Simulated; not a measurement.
# TaGe2: what a guessed cell relaxes into

Where does this trial cell of TaGe2 go when cell and atoms are let free?

Program: an electronic-structure code. Level of theory: DFT PBE, scalar-relativistic, plane waves, PAW. These are calculated values, not measurements.

**1. The system as given**

The structure is tetragonal, space group P4/mmm (No. 123). Conventional cell: a = 3.964 Å, b = 3.964 Å, c = 3.955 Å, α = 90.00°, β = 90.00°, γ = 90.00°. Ta (site symmetry 4/mmm) is surrounded by 2 Ge at 1.98 Å. Ge (site symmetry 4/mmm) is surrounded by 4 Ge at 2.80 Å. Ge (site symmetry 4/mmm) is surrounded by 2 Ta at 1.98 Å.

As a file:

```xyz
3
Lattice="3.9644 0.0000 0.0000 0.0000 3.9644 0.0000 0.0000 0.0000 3.9552" Properties=species:S:1:pos:R:3 pbc="T T T"
Ta    0.0000    0.0000    1.9776
Ge    1.9822    1.9822    0.0000
Ge    0.0000    0.0000    0.0000
```

Recipe of the guess: random cell by space group and Wyckoff sites (P4/mmm, No. 123). The dimensions are guesses.

**2. Probe: one point on a coarse mesh**

File input.yaml:

```yaml
crystal:
  lattice:
    - [3.96444532, 0.0, 0.0]
    - [0.0, 3.96444532, 0.0]
    - [0.0, 0.0, 3.95518157]
  atoms:
    - { symbol: Ta, position: [0.0, 0.0, 0.5] }
    - { symbol: Ge, position: [0.5, 0.5, 0.0] }
    - { symbol: Ge, position: [0.0, 0.0, 0.0] }
basis:
  ecutwfc: 420
kpoints:
  mp_grid: { grid: [4, 4, 4] }
hamiltonian:
  xc: pbe
scf:
  occupations: { method: gaussian, width: 0.1 }
  lower_state_search: "off"
output:
  forces: true
  stress: true
  eigenvalues: true
```

Command:

```sh
dft run input.yaml --threads 1 --pin off --max-ram 2560MiB --backend cpu --events-out ev --progress --plain --runs-dir out
```

Further runs follow: coarse relaxation; another rough relaxation; relaxation on the finer mesh.

Before running it: what results should come out? Wanted: conventional cell; volume; energy over the elements; gap on the mesh.

**Answer**, as computed:

```
                              quantity                                                                      value
symmetry at the end (tolerance 0.05 Å)                                               space group P4/mmm (No. 123)
                     conventional cell  a = 3.555 Å, b = 3.555 Å, c = 5.081 Å, α = 90.00°, β = 90.00°, γ = 90.00°
                                volume                                                              21.41 Å³/atom
              energy over the elements                                                              +1.12 eV/atom
                       gap on the mesh                                                               none (metal)
```

What this shows: The space group P4/mmm (No. 123) is kept, and the volume per atom grows by 3.3 % from the first guess. With a positive formation energy it can't be a ground state. No finished test with a distortion of lower symmetry is shown, so the end may be a saddle point. Spin-orbit coupling is left out for Ta.

Wall-clock times with 3 atoms in the input, where recorded: PBE single point, 1.9 s; PBE cell relaxation (3 runs), 11 to 77 s each. They ran on one thread of Intel Xeon Platinum 8259CL (Skylake/Cascade Lake). This isn't a like-for-like benchmark. The hosts were shared, and the program was a development build.
